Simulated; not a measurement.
## Relaxing BRh

The calculation used an electronic-structure code, DFT PBE, scalar-relativistic, plane waves, PAW. Cutoff 420 eV, Γ-centred k mesh, Gaussian smearing, no spin polarisation in the final step.

The start puts BRh on the CuAu (L1_0) structure type (P4/mmm, No. 123), with B in place of Cu, Rh in place of Au, at a guessed volume.

```xyz
2
Lattice="2.5094 0.0000 0.0000 0.0000 2.5094 0.0000 0.0000 0.0000 3.2892" Properties=species:S:1:pos:R:3 pbc="T T T"
B     1.2547    1.2547    1.6446
Rh    0.0000    0.0000    0.0000
```

Steps on the 22×22×16 mesh (2 atoms). 9 of 11 steps are shown, and the free energy counts from the last. Trial steps that were taken back and renewals of the plane-wave basis can be among the rows.

| step | ΔF (meV/atom) | V (Å³/atom) | P (GPa) |
| --- | --- | --- | --- |
| 1 | 386.2 | 10.36 | -0.86 |
| 2 | 228.5 | 10.28 | -3.70 |
| 3 | 116.7 | 9.98 | 1.36 |
| 4 | 27.2 | 9.90 | 0.72 |
| 5 | 8.8 | 9.74 | 4.86 |
| 6 | 2.7 | 10.00 | -3.00 |
| 7 | 1.3 | 9.89 | 0.18 |
| 9 | 0.0 | 9.89 | 0.17 |
| 11 | 0.0 | 9.90 | 0.00 |

A final relaxation ran on a 20×20×20 mesh. The relaxed crystal, Pm-3m (No. 221):

Space group Pm-3m (No. 221). a = 2.705 Å, b = 2.705 Å, c = 2.705 Å, α = 90.00°, β = 90.00°, γ = 90.00°
```json
{"atom": "B", "site": "1b", "symmetry": "m-3m", "x": "0.5000", "y": "0.5000", "z": "0.5000"}
{"atom": "Rh", "site": "1a", "symmetry": "m-3m", "x": "0.0000", "y": "0.0000", "z": "0.0000"}
```

For BRh, the volume per atom is 9.90 Å³. The density is 9.54 g/cm³ and the energy over the elements is 0.01 eV/atom. The gap on the 20×20×20 mesh is 0 eV (a metal).

Energies over the elements count from the elements' standard structures at the same level, with no empirical corrections.

The final run used a 20×20×20 mesh on its 2-atom cell and 0.10 eV smearing. The k mesh leaves about 4 meV/atom of noise in metals.

A structure relaxed within its symmetry needn't be a true minimum.

Cost: 3 runs of about 3 core-minutes in all, on Arm Neoverse V1 (shared hosts).